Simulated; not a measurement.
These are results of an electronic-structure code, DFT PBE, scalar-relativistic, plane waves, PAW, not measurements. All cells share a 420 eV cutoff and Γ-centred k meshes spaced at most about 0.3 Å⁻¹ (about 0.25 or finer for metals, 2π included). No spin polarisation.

Each guess is relaxed in cell and atoms at zero pressure, on a coarse mesh first where it starts far from rest and then on a converged one. The steps can't lower the symmetry of the start, but it can rise. Energies are static (0 K, no zero-point motion).

Two unrelaxed guesses for ScBiTe3S:

A.

```
Sc Bi Te S
1.0
     6.56326    0.00000    0.00000
    -3.28163    5.68395    0.00000
     0.00000    0.00000    4.82561
Sc Bi Te S
1 1 3 1
Direct
  0.66667 0.33333 0.00000
  0.33333 0.66667 0.00000
  0.66505 0.83253 0.50000
  0.16747 0.83253 0.50000
  0.16747 0.33495 0.50000
  0.00000 0.00000 0.00000
```

B.

```
Sc Bi Te S
1.0
     4.13292    0.00000    0.00000
     0.00000    4.13292    0.00000
     0.00000    0.00000    9.95991
Sc Bi Te S
1 1 3 1
Direct
  0.00000 0.00000 0.25618
  0.50000 0.50000 0.39372
  0.50000 0.00000 0.39879
  0.00000 0.50000 0.39879
  0.50000 0.50000 0.04035
  0.50000 0.50000 0.59917
```

**Question.** Which guess leads to the lower structure, and by how much?

**Answer.** B ends lower, by 0.35 eV/atom. A: P-6m2 at 30.0 Å³/atom → P-6m2 at 29.9 Å³/atom; B: P4mm at 28.4 Å³/atom → P4mm at 44.6 Å³/atom. The shortest distance is 3.02 Å (Te–Te) in the end of A and 2.73 Å (Bi–Te) in the end of B. The end of A holds Te–Te nets (shortest 3.02 Å); in the end of B the shortest Te–Te distance is 3.67 Å. End of A. Conventional cell: a = 6.138 Å, c = 5.501 Å. Sc is surrounded by 3 Bi at 3.54 Å and 3 S at 3.54 Å; Bi is surrounded by 6 Te at 3.29 Å, 3 Sc at 3.54 Å and 3 S at 3.54 Å; Te is surrounded by 4 Te at 3.02–3.11 Å, 2 S at 3.26 Å and 2 Bi at 3.29 Å; S is surrounded by 6 Te at 3.26 Å, 3 Bi at 3.54 Å and 3 Sc at 3.54 Å. End of B. Conventional cell: a = 5.187 Å, c = 9.957 Å. Sc is surrounded by 4 Te at 2.91 Å; around Bi lie 1 Te at 2.73 Å and 1 S at 3.28 Å; Te on a site of symmetry 2mm is surrounded by 2 S at 2.75 Å and 2 Sc at 2.91 Å; around S lie 4 Te at 2.75 Å and 1 Bi at 3.28 Å; 1 more site not described.

Ends held by symmetry can be saddle points. Neither end is the lowest form computed: that has space group P4/mmm (No. 123) and lies 20 meV/atom below the better end. Even the lowest of the cells shown lies +0.04 eV/atom against the elements. Weakly bound directions are ill-defined at this level, which has no dispersion term (P4mm), and this can change margins and order among such cells. These runs have no spin–orbit coupling, which can matter for Bi and Te. Some candidate types were left out of the draw beforehand, so a known form may be missing.
